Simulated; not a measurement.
# ⁷¹Ga NMR of the central transition in Ga₂Se₃ at a changed volume

Cell: a structure deposited in the COD, relaxed with PBE at fixed cell and then changed (volume scaled by 0.96, ions relaxed).

```cif
data_Ga2Se3
_symmetry_space_group_name_H-M 'Cc'
_symmetry_Int_Tables_number 9
_cell_length_a 6.5700
_cell_length_b 11.4925
_cell_length_c 6.5700
_cell_angle_alpha 90.000
_cell_angle_beta 108.120
_cell_angle_gamma 90.000
loop_
_atom_site_label
_atom_site_type_symbol
_atom_site_symmetry_multiplicity
_atom_site_Wyckoff_symbol
_atom_site_fract_x
_atom_site_fract_y
_atom_site_fract_z
Ga1 Ga 4 a 0.5290 0.2532 0.0048
Ga3 Ga 4 a 0.5000 0.9145 0.0012
Se5 Se 4 a 0.6373 0.7329 0.8959
Se7 Se 4 a 0.6778 0.0788 0.8897
Se9 Se 4 a 0.1261 0.9227 0.8560
```

One atom of each set is listed; the run and its k-mesh use a cell of 10 atoms with edges of 6.62, 6.62, 6.57 Å.

All values are calculated (DFT, PBE, plane waves and PAW, scalar-relativistic, 420 eV cutoff, Γ-centred 8×8×7 k-points, Fermi–Dirac smearing 0.02 eV), not measured.

⁷¹Ga has I = 3/2 and Q = 107.0 mb (Pyykkö 2018); at 11.7 T its Larmor frequency is ν₀ = 152.3 MHz. Only the quadrupole interaction is simulated: positions count from each site's isotropic chemical shift, and shift anisotropy, dipolar and J coupling are left out.

(1) Give C_Q, η, the quadrupolar product P_Q = |C_Q|(1 + η²/3)^½, the second-order isotropic shift and the breadth of the pattern (static powder) for each Ga site.

## Answers

(1) 

```json
{"site": "Ga1", "first shell": "4 Se at 2.35–2.46 Å", "C_Q (MHz)": "-11.3", "η": "0.38", "P_Q (MHz)": "11.6", "δ_QIS (ppm)": "-144", "breadth (kHz)": "146"}
{"site": "Ga3", "first shell": "4 Se at 2.34–2.46 Å", "C_Q (MHz)": "-13.1", "η": "0.16", "P_Q (MHz)": "13.2", "δ_QIS (ppm)": "-187", "breadth (kHz)": "169"}
```

δ_QIS = −(ν_Q²/30ν₀²)[I(I+1) − 3/4](1 + η²/3) × 10⁶ ppm with ν_Q = 3|C_Q|/[2I(2I−1)]; it falls as 1/B₀² in ppm, and the breadth as 1/B₀ in kHz.

At Ga1 and Ga3 V_zz points along its shortest bond, to Se (within 4°) in each case.

The run behind this (10 atoms in its input) took 98 s of wall time on 4 threads of AMD EPYC 9R14 (Zen 4), with a peak memory of 2.4 GiB. Command: `dft run input.yaml --threads 4 --pin off --max-ram 8192MiB --backend cpu --events-out ev --progress --plain --runs-dir out`. The host was shared, so the time is rough. The program was a development build.
